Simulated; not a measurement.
**Property card for Al₄Ni₃Pd**

Computed with DFT PBE, scalar-relativistic, plane waves, PAW.

Cutoff 420 eV; k points 10×10×6 on the computed 8-atom cell (Γ-centred); Gaussian smearing, width 0.10 eV; no spin polarisation.

The structure is relaxed at this level of theory with its symmetry kept, and needn't be the ground state of this composition.

```xyz
8
Lattice="4.1440 0.0000 0.0000 0.0000 4.1440 0.0000 0.0000 0.0000 5.9459" Properties=species:S:1:pos:R:3 pbc="T T T"
Al    2.0720    0.0000    4.3952
Al    2.0720    0.0000    1.5507
Al    0.0000    2.0720    4.3952
Al    0.0000    2.0720    1.5507
Ni    0.0000    0.0000    2.9730
Ni    0.0000    0.0000    0.0000
Ni    2.0720    2.0720    2.9730
Pd    2.0720    2.0720    0.0000
```

Formation energy from the elements' standard states (uncorrected)?

-0.683 eV/atom.

Kohn–Sham band gap?

none (metal).

Density of states at the Fermi level?

3.3 states/eV per cell.

Orbital (Löwdin) character within 0.5 eV of the Fermi level?

Ni 3d 49 %, Al 3p 31 %, unprojected 5 %.

Bader charge by site (e)?

Al (4 in the cell) 1.65, Ni (1 in the cell) -1.73, Ni (1 in the cell) -1.18, Ni (1 in the cell) -1.62, Pd (1 in the cell) -2.07.

A magnetic start lost its moments in a first run, so spin was left out; other magnetic orders weren't tried.

Another cell of Al4Ni3Pd relaxed alike, in P4/mmm, lies 15 meV/atom lower, so this cell isn't the stable form at this level.

The cell was found from a structure generator's guess, not taken from experiment. Löwdin shares on free-atom orbitals overweight diffuse shells.

Wall time of the runs with 8 atoms in the input, where recorded: PBE single point (2 runs), 33 s to 2.7 min each; PBE cell relaxation (2 runs), 2.2 to 2.6 min each. They ran on one thread of Arm Neoverse V2. Launch command: `dft run input.yaml --threads 1 --pin off --max-ram 2560MiB --backend cpu --events-out ev --progress --plain --runs-dir out`. The times give a sense of scale, and aren't a controlled comparison. The hosts were shared with other jobs. The program was a development build.
